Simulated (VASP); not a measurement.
# CsCl: excited state by fixed occupations

CsCl, molecule in box, 2 atoms in the cell. BLYP, excited states by fixed occupations; PAW potentials Cl, Cs_sv (PBE set).

Electron moved: highest filled to lowest empty level; Vacuum (Å): 12.

## Input

INCAR.step1:
```
SYSTEM = CsCl
AGGAC    = 1.0          
AGGAX    = 1.0          
ALDAC    = 0.0          
ALDAX    = 1.0          
ALGO     = Normal         ! electronic algorithm
EDIFF    = 1E-6           ! SCF threshold, eV
ENCUT    = 650            ! plane-wave cutoff, eV
GGA      = B5             ! functional
ISMEAR   = 0              ! smearing method
ISPIN    = 2              ! spin polarisation
ISYM     = 0            
LASPH    = .True.         ! aspherical terms in the spheres
LCHARG   = .False.        ! write CHGCAR
LMAXMIX  = 4              ! l up to which the mixer works
LORBIT   = 11             ! projections on sites
LREAL    = .False.        ! projectors in reciprocal space
LWAVE    = .True.         ! write WAVECAR
MAGMOM   = 2*0            ! initial moments
NBANDS   = 16             ! bands
NELM     = 200            ! most SCF steps
NUPDOWN  = 0              ! fixed moment
PREC     = Accurate       ! precision mode
SIGMA    = 0.01           ! smearing width, eV
```

INCAR.step2, as INCAR.step1 but for:
```
- ALGO = Normal
- ISMEAR = 0
- LWAVE = .True.
- NELM = 200
- NUPDOWN = 0
+ ALGO = Damped
+ FERDO = 7*1 1*0 1*1 7*0
+ FERWE = 8*1 8*0
+ ISMEAR = -2
+ ISTART = 1
+ LDIAG = .False.
+ LWAVE = .False.
+ NELM = 300
+ TIME = 0.4
```

INCAR.step3, as INCAR.step2 but for:
```
- FERDO = 7*1 1*0 1*1 7*0
- FERWE = 8*1 8*0
+ FERDO = 7*1 9*0
+ FERWE = 9*1 7*0
```

KPOINTS:
```
k-points
0
Gamma
  1 1 1
```

POSCAR:
```
CsCl
1.0
   12.0000000000      0.0000000000      0.0000000000
    0.0000000000     12.3000000000      0.0000000000
    0.0000000000      0.0000000000     15.5060000000
Cl Cs
1 1
Direct
    0.5000000000      0.5000000000      0.4062872100
    0.5000000000      0.5000000000      0.5937127900
```

Commands (each step's output is kept before the next begins):
```
cat potpaw_PBE.64/Cl/POTCAR potpaw_PBE.64/Cs_sv/POTCAR > POTCAR
cp INCAR.step1 INCAR
mpirun -np 4 vasp_gam > vasp.out
cp WAVECAR WAVECAR.0
cp INCAR.step2 INCAR
mpirun -np 4 vasp_gam > vasp.out
cp WAVECAR.0 WAVECAR
cp INCAR.step3 INCAR
mpirun -np 4 vasp_gam > vasp.out
```

## Result

- Vertical excitation (eV): 4.85
- Triplet (eV): 4.84
- Singlet after spin purification (eV): 4.86

Limits: The excited determinant mixes singlet and triplet.

VASP 6.6.1 took 974 s on 4 cores (Intel Xeon 6975P-C (Granite Rapids)), a shared host.
